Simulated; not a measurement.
Theory: DFT PBE, scalar-relativistic, plane waves, PAW. All cells share a 420 eV cutoff and Γ-centred k meshes spaced at most about 0.3 Å⁻¹ (about 0.25 or finer for metals, 2π included). No spin polarisation in the final relaxations.

All energies are static (0 K, no zero-point motion).

Two relaxed structures of Te₃Ru:

A.

Space group R-3c:H (No. 167). a = 6.627 Å, b = 6.627 Å, c = 15.953 Å, α = 90.00°, β = 90.00°, γ = 120.00°
```csv
atom,site,symmetry,x,y,z
Te,18e,.2,0.9802,0.3333,0.0833
Ru,6b,-3.,0.3333,0.6667,0.1667
```

B.

Space group P4/mmm (No. 123). a = 3.167 Å, b = 3.167 Å, c = 10.664 Å, α = 90.00°, β = 90.00°, γ = 90.00°
| atom | site | symmetry | x | y | z |
| --- | --- | --- | --- | --- | --- |
| Te | 2h | 4mm | 0.5000 | 0.5000 | 0.8388 |
| Te | 1b | 4/mmm | 0.0000 | 0.0000 | 0.5000 |
| Ru | 1a | 4/mmm | 0.0000 | 0.0000 | 0.0000 |

Task: Which would you expect to be lower, and how large is the difference?

Result: A is lower, by 234 meV/atom. A has space group R-3c (No. 167), 25.3 Å³/atom and no gap on its mesh; B has space group P4/mmm (No. 123), 26.7 Å³/atom and no gap. Counting Te atoms around Ru (those within 1.25 times the shortest such distance or 1.15 times the sum of covalent radii), A has Ru 6 and B has Ru 8. In A, around Te lie 2 Ru at 2.64 Å; Ru has 6 Te at 2.64 Å. In B, Te on a site of symmetry 4mm is surrounded by 4 Ru at 2.82 Å, 4 Te at 3.17 Å and 1 Te at 3.44 Å; around Te on a site of symmetry 4/mmm lie 4 Te at 3.17 Å; around Ru lie 8 Te at 2.82 Å and 4 Ru at 3.17 Å. Both come from invented guesses.

Weakly bound directions are ill-defined at this level, which has no dispersion term (P4/mmm), and this can change margins and order among such cells. These runs have no spin–orbit coupling, which can matter for Te. Cells relaxed within their symmetry can be saddle points.

Timing: of two of the runs behind this (PBE cell relaxation; inputs of 4 to 8 atoms), the shorter took 4.9 min of wall time and the longer 5 min, on one thread of Arm Neoverse N1. Launch command: `dft run input.yaml --threads 1 --pin off --max-ram 2560MiB --backend cpu --events-out ev --progress --plain --runs-dir out`. The hosts were shared, and the program was a development build.
